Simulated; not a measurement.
# A free layer of Zr2CF2

An exercise on one series of results from a longer session: the logs are not shown, and one member is left open.

Computed with an electronic-structure code (DFT PBE+D3(BJ), scalar-relativistic, plane waves, PAW, unless a step's input says otherwise).

## The system as given

Symmetry: P-3m1, No. 164, trigonal system. Conventional cell: a = 3.282 Å, b = 3.282 Å, c = 34.000 Å, α = 90.00°, β = 90.00°, γ = 120.00°. Zr (site symmetry 3m) is surrounded by 3 C at 2.26 Å and 3 F at 2.32 Å. Around C (site symmetry -3m) lie 6 Zr at 2.26 Å. F (site symmetry 3m) is surrounded by 3 Zr at 2.32 Å.

Coordinates:

```
Zr C F
1.0
     3.28163    0.00000    0.00000
    -1.64081    2.84197    0.00000
     0.00000    0.00000   34.00000
Zr C F
2 1 2
Direct
  0.33333 0.66667 0.53626
  0.66667 0.33333 0.46374
  0.00000 0.00000 0.50000
  0.66667 0.33333 0.57554
  0.33333 0.66667 0.42446
```

This is the layer as relaxed in an earlier run (-10242.0746 eV a cell), work function 3.99 eV.

Set-up of the first run:

File input.yaml:

```yaml
crystal:
  lattice:
    - [3.3472585161, 0.0, 0.0]
    - [-1.673629258, 2.8419714784, 0.0]
    - [0.0, 0.0, 34.0]
  atoms:
    - { symbol: Zr, position: [0.3333333333, 0.6666666667, 0.5362569055] }
    - { symbol: Zr, position: [0.6666666667, 0.3333333333, 0.4637430945] }
    - { symbol: C, position: [0.0, 0.0, 0.5] }
    - { symbol: F, position: [0.6666666667, 0.3333333333, 0.5755410036] }
    - { symbol: F, position: [0.3333333333, 0.6666666667, 0.4244589964] }
  periodic: [true, true, false]
basis:
  ecutwfc: 420
kpoints:
  mp_grid: { grid: [12, 12, 1] }
  band_path:
    path:
      - [0, 0, 0]
      - [0.5, 0, 0]
      - [0.333333333333, 0.333333333333, 0]
      - [0, 0, 0]
    npoints: 8
hamiltonian:
  xc: pbe
  dispersion: d3bj
scf:
  occupations: { method: gaussian, width: 0.1 }
output:
  forces: true
  stress: true
  eigenvalues: true
relax:
  adjacent_minimum: "off"
  f_tol: 0.01
  max_steps: 40
```

Among the steps run: +2 % Strain along x, y held; Strain along x, y held: -2 %; Strain along x, y held: +5 %.

One of the session's tables, all rows but one given; the rest of the session is left out.

It belongs to the step «Response to strain along x, y held». 

| strain (%) | energy (meV/cell) | thickness (Å) |
| --- | --- | --- |
| -2 | 20.6 | 5.180 |
| 0 | 0.0 | 5.137 |
| +2 | ? | ? |
| +5 | 116.7 | 5.041 |

**Question.** Estimate the row for strain (%) = +2.

Worked estimate for «energy (meV/cell)». A straight line through the neighbours (0, 0.0) and (5, 116.7) gives 0.0 + (116.7 − 0.0) × (2 − 0) / (5 − 0) = 46.7; a parabola fitted to 3 rows on both sides gives 17.8.

The run gave: energy (meV/cell): 19.5; thickness (Å): 5.096. In «energy (meV/cell)» the line misses by +27.2 and the parabola by -1.7.

To keep in mind: Warnings in the runs' records: stress scf threshold loose, vacuum below fermi.

Wall-clock times with 5 atoms in the input, where recorded: PBE+D3(BJ) single point (4 runs), 32 to 34 s each; PBE+D3(BJ) cell relaxation, 78 s; PBE+D3(BJ) relaxation (3 runs), 85 s to 1.9 min each. They ran on one thread (processor not recorded). The times give a sense of scale, and aren't a controlled comparison. The program was a development build.
